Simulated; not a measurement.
Structures of AsS3: which is lowest?

Plane-wave DFT with scalar-relativistic PAW potentials, cutoff 420 eV, Γ-centred meshes chosen by cell and gap, Gaussian smearing with energies taken to zero width. Every cell was relaxed (cell and atoms) in a run of its own, within the symmetry of its start. Functional: PBE.

Relaxed structures (starts from databases or built by putting these elements on another compound's sites):
A. P4/mmm, 4 atoms in the computed cell, a = 4.540 Å, c = 3.231 Å; sites (symmetry × multiplicity) As 4/mmm × 1, S 4/mmm × 1 + mmm. × 2; start: built
B. Pm-3m, 4 atoms in the computed cell, a = 4.789 Å; sites (symmetry × multiplicity) As m-3m × 1, S 4/mm.m × 3; start: built
C. P6/mmm, 4 atoms in the computed cell, a = 4.637 Å, c = 4.764 Å; sites (symmetry × multiplicity) As 6/mmm × 1, S -6m2 × 2 + 6/mmm × 1; start: built
D. Fm-3m, 4 atoms in the computed cell, a = 6.432 Å; sites (symmetry × multiplicity) As m-3m × 4, S -43m × 8 + m-3m × 4; start: built

Question: Rank them by energy. Could pressure change the order?

Answer:
| structure | group | E − E(lowest) (meV/atom) | V (Å³/atom) | gap on mesh (eV) |
| --- | --- | --- | --- | --- |
| C | P6/mmm | 0.0 | 22.18 | 0.00 |
| D | Fm-3m | 4.3 | 16.63 | 0.00 |
| A | P4/mmm | 19.3 | 16.64 | 0.00 |
| B | Pm-3m | 47 | 27.46 | 0.00 |

C and D are level within the 5 meV/atom that separate runs leave open. A is denser by 5.53 Å³/atom, so pressure favours it: ΔE/ΔV, with ΔE in eV and 1 eV/Å³ = 160.2 GPa, gives about 0.6 GPa for equal enthalpy if both cells were rigid, a rough figure since the two compress differently. Other structures may lie lower than all of these, and vibrations aren't counted.

Spin polarisation was left out, and a magnetic state may lie lower.

Run times: 4 timed runs behind this (PBE cell relaxation; inputs of 4 atoms) needed 19 to 52 s of wall time each, on one thread of Arm Neoverse V2. Launch command: `dft run input.yaml --threads 1 --pin off --max-ram 2560MiB --backend cpu --events-out ev --progress --plain --runs-dir out`. The hosts were shared, so the times are rough. The program was a development build.
